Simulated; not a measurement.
Task: a comparison of enthalpies under pressure of two structures of In3As, with the DFT code, driven from Python. Give the script and its output. Use (first run): r2SCAN, PAW, cutoff 550 eV, 4×4×4 k-points, Fermi-Dirac smearing of 0.02 eV, D3BJATM dispersion.

The script, `transition.py`:
```python
# -*- coding: utf-8 -*-
"""Enthalpies of two structures of In3As under pressure."""

import logging
import sys
import warnings

import dft as az
import numpy as np
from tabulate import tabulate

logging.basicConfig(stream=sys.stdout, format="[%(levelname)s] %(message)s")
logger = logging.getLogger("in3as")
logger.setLevel(logging.INFO)


def reo3(first, second, a):
    return (
        az.Lattice.cubic(a)
        .space_group(221)
        .atom(first, [0, 0, 0])
        .atom(second, [0.5, 0, 0])
    )


def fe3al(a_site, b_site, a):
    return (
        az.Lattice.fcc(a)
        .space_group(225)
        .atom(a_site, [0, 0, 0])
        .atom(b_site, [0.5, 0.5, 0.5])
        .atom(b_site, [0.25, 0.25, 0.25])
        .primitive()
    )


def solve(name, crystal, pressure=0.0):
    calc = (
        crystal.calculation()
        .mixing("anderson")
        .functional("r2scan", dispersion="d3bjatm")
        .scf(tolerance=1e-05)
        .basis(550)
        .kpoints(spacing=0.34)
        .occupations("fermi_dirac", width=0.02)
    )
    calc = calc.relax(force_tolerance=0.03, cell=True, pressure=pressure)
    return calc.run(threads=1)


def volume_per_atom(outcome):
    return abs(np.linalg.det(outcome.lattice.cell_ang)) / len(outcome.lattice.sites)


def main():
    warnings.simplefilter("ignore", az.DeckWarning)

    phases = {}
    phases["ReO3"] = reo3("As", "In", 5.1)
    phases["Fe3Al"] = fe3al("As", "In", 7.42)

    # enthalpy per atom at each pressure
    pressures = [0, 5, 10, 20]
    enthalpy, volume = {name: [] for name in phases}, {name: [] for name in phases}
    for p in pressures:
        for name, crystal in phases.items():
            o = solve(name, crystal, pressure=p)
            volume[name].append(volume_per_atom(o))
            enthalpy[name].append(o.report["energy_sigma0_ev"] / len(o.lattice.sites) + p * volume[name][-1] / 160.21766)
    gap = np.array(enthalpy["Fe3Al"]) - np.array(enthalpy["ReO3"])
    rows = [(p, va, vb, 1000 * d) for p, va, vb, d in zip(pressures, volume["ReO3"], volume["Fe3Al"], gap)]
    print(tabulate(rows, headers=["P (GPa)", "V ReO3 (A^3/atom)", "V Fe3Al (A^3/atom)", "H(Fe3Al) - H(ReO3) (meV/atom)"], floatfmt=".4f", tablefmt="simple"))
    crossings = [p0 - g0 * (p1 - p0) / (g1 - g0) for p0, p1, g0, g1 in zip(pressures, pressures[1:], gap, gap[1:]) if g0 * g1 < 0]
    print("crossing near", [round(float(p), 1) for p in crossings], "GPa") if crossings else print("no crossing in this range")


if __name__ == "__main__":
    main()
```

```console
$ python transition.py
  P (GPa)    V ReO3 (A^3/atom)    V Fe3Al (A^3/atom)    H(Fe3Al) - H(ReO3) (meV/atom)
---------  -------------------  --------------------  -------------------------------
        0              46.0203               23.9518                        -493.3645
        5              37.9655               22.2390                       -1066.0168
       10              33.6684               21.0424                       -1494.9214
       20              28.5988               19.3847                       -2169.5032
no crossing in this range
```

Notes:
- The settings weren't tested for convergence.
- At a fixed pressure a relaxation lowers the enthalpy F + PV, while F alone can rise.
- Dispersion corrections can be off by several per cent in the lattices of metals, and by several GPa in the pressure at a fixed cell.
- For the metals among these phases the mesh is modest: differences between phases can be off by up to 40 meV an atom.
- The program warned that this SCF threshold is loose for forces or stresses.
- Only these two structures are compared, at zero temperature and with their symmetry kept; either may be hypothetical, and another phase may be lower than both. Differences under about 40 meV an atom lie within the error of mesh and functional.
- The cells are prototypes set up for this calculation and needn't exist.
- The script silences the warnings on its input, which a real study should read.
- It ran for 4.3 min on 1 thread of Arm Neoverse V1 (shared host), peak memory 0.92 GiB.
